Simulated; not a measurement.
# SiO2: a single-point run

Wanted: a converged single-point run for SiO2, and a check of what comes out. The structure is shown as the input types it. The cell is built on a prototype (fluorite) and needn't be the phase found in nature.

Computed with an electronic-structure code (density functional or hybrid calculation with the settings of its input, plane waves (as first typed), unless a step's input says otherwise).

2 further runs of the same task are left out: 1 for a known fault of the program, 1 that didn't finish.

## Step 1: Starting point

The structure is cubic, space group Fm-3m (No. 225). Conventional cell: a = 4.528 Å, b = 4.528 Å, c = 4.528 Å, α = 90.00°, β = 90.00°, γ = 90.00°. Si (site symmetry m-3m) has 8 O at 1.96 Å as nearest neighbours. Around O (site symmetry -43m) lie 4 Si at 1.96 Å.

As a file:

```cif
data_structure
_symmetry_space_group_name_H-M 'P 1'
_symmetry_Int_Tables_number 1
_cell_length_a 3.2020
_cell_length_b 3.2020
_cell_length_c 3.2020
_cell_angle_alpha 60.000
_cell_angle_beta 60.000
_cell_angle_gamma 60.000
_cell_volume 23.21
loop_
_atom_site_label
_atom_site_type_symbol
_atom_site_fract_x
_atom_site_fract_y
_atom_site_fract_z
_atom_site_occupancy
Si1 Si 0.00000 0.00000 0.00000 1
O1 O 0.25000 0.25000 0.25000 1
O2 O 0.75000 0.75000 0.75000 1
```

## Step 2: Running it

input.yaml

```yaml
crystal:
  lattice:
    - [0.0, 2.2641691167, 2.2641691167]
    - [2.2641691167, 0.0, 2.2641691167]
    - [2.2641691167, 2.2641691167, 0.0]
  atoms:
    - { symbol: Si, position: [0.0, 0.0, 0.0] }
    - { symbol: O, position: [0.25, 0.25, 0.25] }
    - { symbol: O, position: [0.75, 0.75, 0.75] }
kpoints:
  mp_grid: { grid: [6, 6, 6] }
hamiltonian:
  xc: pbe
scf:
  occupations: { method: fixed }
  n_extra_bands: 4
  convergence: { dr2_threshold: 1.0e-20 }
  max_iter: 54
output:
  forces: true
  stress: true
  eigenvalues: true
```

Launch:

```bash
dft run input.yaml --threads 4 --pin off --max-ram 3686MiB --backend cpu --events-out ev --progress --plain --runs-dir out
```

Q: Will this input give a usable result? If not, why, and what should change?

The program finished normally. Convergence says nothing about whether the input makes sense.

In the input, scf.convergence.dr2_threshold is 1.0e-20. What could go wrong: threshold needlessly tight. Once met, so tight a threshold does no harm; it costs cycles.

To check: delete scf.convergence.dr2_threshold (the default then holds).

Run times: of two timed runs behind this (inputs of 3 atoms), the shorter needed 2 s of wall time and the longer 3.4 s, on 4 threads (processor not recorded). Of these: PBE single point, 2 s. The program was a development build.
